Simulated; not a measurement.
Cu Kα1 powder pattern (kinematic, no thermal factors).
| 2θ (°) | relative intensity |
| --- | --- |
| 15.41 | 6 |
| 20.67 | 9 |
| 25.08 | 90 |
| 25.93 | 100 |
| 26.29 | 65 |
| 26.67 | 75 |
| 29.23 | 16 |
| 29.96 | 11 |
| 31.11 | 10 |
| 32.72 | 3 |
| 33.08 | 2 |
| 34.62 | 2 |
| 36.49 | 4 |
| 38.07 | 2 |
| 42.05 | 16 |
| 42.42 | 12 |
| 42.48 | 15 |
| 42.65 | 19 |
| 43.98 | 18 |
| 44.05 | 4 |
| 44.95 | 17 |
| 45.83 | 1 |
| 48.33 | 1 |
| 48.89 | 6 |
| 49.63 | 5 |
| 49.85 | 7 |
| 50.34 | 3 |
| 50.38 | 3 |
| 50.50 | 4 |
| 50.93 | 5 |
| 51.63 | 5 |
| 51.68 | 7 |
| 52.09 | 4 |
| 52.69 | 4 |
| 53.57 | 6 |
| 55.92 | 3 |
| 56.41 | 2 |
| 58.19 | 1 |
| 60.62 | 6 |
| 62.26 | 7 |
| 62.35 | 1 |
| 62.92 | 2 |
| 64.87 | 6 |
| 66.24 | 2 |
| 67.23 | 2 |
| 67.38 | 1 |
| 68.09 | 3 |
| 68.42 | 2 |
| 68.50 | 1 |
| 69.88 | 3 |
| 70.92 | 2 |
| 71.65 | 1 |
| 72.18 | 2 |
| 75.30 | 2 |
| 76.09 | 2 |
| 77.54 | 2 |
| 77.88 | 2 |
| 78.01 | 2 |
| 78.32 | 2 |
| 79.24 | 2 |
| 80.13 | 2 |
| 80.40 | 2 |
| 80.66 | 2 |
| 81.11 | 1 |
| 81.42 | 2 |
| 82.97 | 2 |
| 82.97 | 1 |
| 83.17 | 3 |
| 83.75 | 2 |
| 85.39 | 1 |
| 86.06 | 1 |
| 87.56 | 1 |
| 87.59 | 1 |
| 87.80 | 1 |

The pattern is computed from a structure relaxed with DFT PBE, scalar-relativistic, plane waves, PAW. No spin polarisation. Its elements are B, H, Li.

Question: Give the structure.

Answer: LiBH4.
Space group P1 (No. 1). a = 4.238 Å, b = 4.303 Å, c = 5.757 Å, α = 93.59°, β = 90.73°, γ = 91.33°
| atom | site | symmetry | x | y | z |
| --- | --- | --- | --- | --- | --- |
| Li | 1a | 1 | 0.0047 | 0.4731 | 0.7568 |
| Li | 1a | 1 | 0.4465 | 0.0282 | 0.2516 |
| B | 1a | 1 | 0.9980 | 0.0201 | 0.9790 |
| B | 1a | 1 | 0.5085 | 0.4772 | 0.5213 |
| H | 1a | 1 | 0.1869 | 0.2371 | 0.0230 |
| H | 1a | 1 | 0.5996 | 0.6946 | 0.4117 |
| H | 1a | 1 | 0.5015 | 0.5575 | 0.7288 |
| H | 1a | 1 | 0.0529 | 0.8049 | 0.1021 |
| H | 1a | 1 | 0.2470 | 0.3812 | 0.4522 |
| H | 1a | 1 | 0.7325 | 0.1178 | 0.0087 |
| H | 1a | 1 | 0.0221 | 0.9395 | 0.7723 |
| H | 1a | 1 | 0.6996 | 0.2687 | 0.4925 |

A pattern alone doesn't exclude other cells with like lines; this is the one computed.

The cell was found from a structure generator's guess, not taken from experiment.

Wall-clock times with 12 atoms in the input, where recorded: PBE cell relaxation, 1.8 min; PBE single point, 2 min. They ran on one thread of Arm Neoverse V1. Launch command: `dft run input.yaml --threads 1 --pin off --max-ram 2560MiB --backend cpu --events-out ev --progress --plain --runs-dir out`. This isn't a like-for-like benchmark. The hosts were shared, and the program was a development build.
